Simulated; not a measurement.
Relaxed sheet of Zr2CO2 (a trial structure of the M2XT2 hcp type), cell area A = 8.842 Å²:

```
Zr C O
1.0
     3.19535    0.00000    0.00000
    -1.59768    2.76726    0.00000
     0.00000    0.00000   34.00000
Zr C O
2 1 2
Direct
  0.33333 0.66667 0.54346
  0.66667 0.33333 0.45654
  0.00000 0.00000 0.50000
  0.00000 0.00000 0.57519
  0.00000 0.00000 0.42481
```

The calculation used an electronic-structure code, DFT PBE+D3(BJ), scalar-relativistic, plane waves, PAW. Plane waves to 420 eV, a k mesh through Γ of 12×12×1 on the computed 5-atom cell and Gaussian smearing (0.02 eV); no spin polarisation. No periodic images along c.

Under strain along x with y held, atoms relaxed, stress positive in compression; ΔE is the free energy at this smearing, of which the stress is the derivative:

```
strain (%)  σxx (N/m)  σyy (N/m)  ΔE (meV/cell) thickness (Å)
        -2      5.316      2.562          28.43          5.135
        +2     -4.501     -2.515          25.42          5.090
```

Task: Which in-plane elastic constants follow from the stresses?

Result: Central differences over Δε = 0.04 give C11 = 245.4 N/m from the stress along the strain and C12 = 126.9 N/m from the stress across it. The sheet is hexagonal, so C22 = C11: Poisson's ratio is C12/C11 = 0.52, Young's modulus (C11² − C12²)/C11 = 180 N/m and the shear modulus (C11 − C12)/2 = 59.3 N/m.

Task: Do the energies agree?

Result: The second difference [ΔE(−ε) + ΔE(+ε)]/(A·ε²) = (28.43 + 25.42) meV/(8.842 Å² × 0.0004) × 16.02 N/m per eV/Å² = 243.9 N/m should equal C11 = 245.4 N/m; they differ by 0.6 %, so the two routes agree. The stress in compression and in tension differ in size because of the third-order constants.

Task: The unstrained thickness between the outer atoms is 5.113 Å. How does it respond?

Result: d ln t/dε = (5.090 − 5.135)/(5.113 × 0.04) = -0.22: the sheet thins as it is stretched, as its bonds turn towards the plane.

The sheet resists a change of area much more strongly than a change of shape, which is what a Poisson's ratio of 0.52 beside a shear modulus of 59.3 N/m expresses. That ratio is unusually high for an oxygen-terminated carbide MXene, and the stacking is the likely cause. Oxygen sits directly above carbon, so zirconium has a trigonal-prismatic environment instead of the octahedral one of the familiar ground-state structure. Formally d⁰ Zr(IV) has no d electrons to fill the level that stabilises a prism in group 6 dichalcogenides, and the eclipsed anions repel each other. Under shear, the metal and anion layers can probably shift against one another, which lowers C11 and raises C12 while leaving their sum unchanged. The thinning of -0.22 applies with the width held; free lateral contraction would offset part of it. The constants therefore describe this stacking and shouldn't be carried over to the octahedral sheet, and the positive shear modulus doesn't exclude an instability at finite wavevector.

Wall-clock times with 5 atoms in the input, where recorded: PBE+D3(BJ) cell relaxation, 22 s; PBE+D3(BJ) relaxation (3 runs), 94 s to 2.6 min each. They ran on one thread (processor not recorded). Launch command of the longest: `dft run input.yaml --threads 1 --pin off --max-ram 3072MiB --backend cpu --events-out ev --progress --plain --runs-dir out`. The times give a sense of scale, and aren't a controlled comparison. The program was a development build.
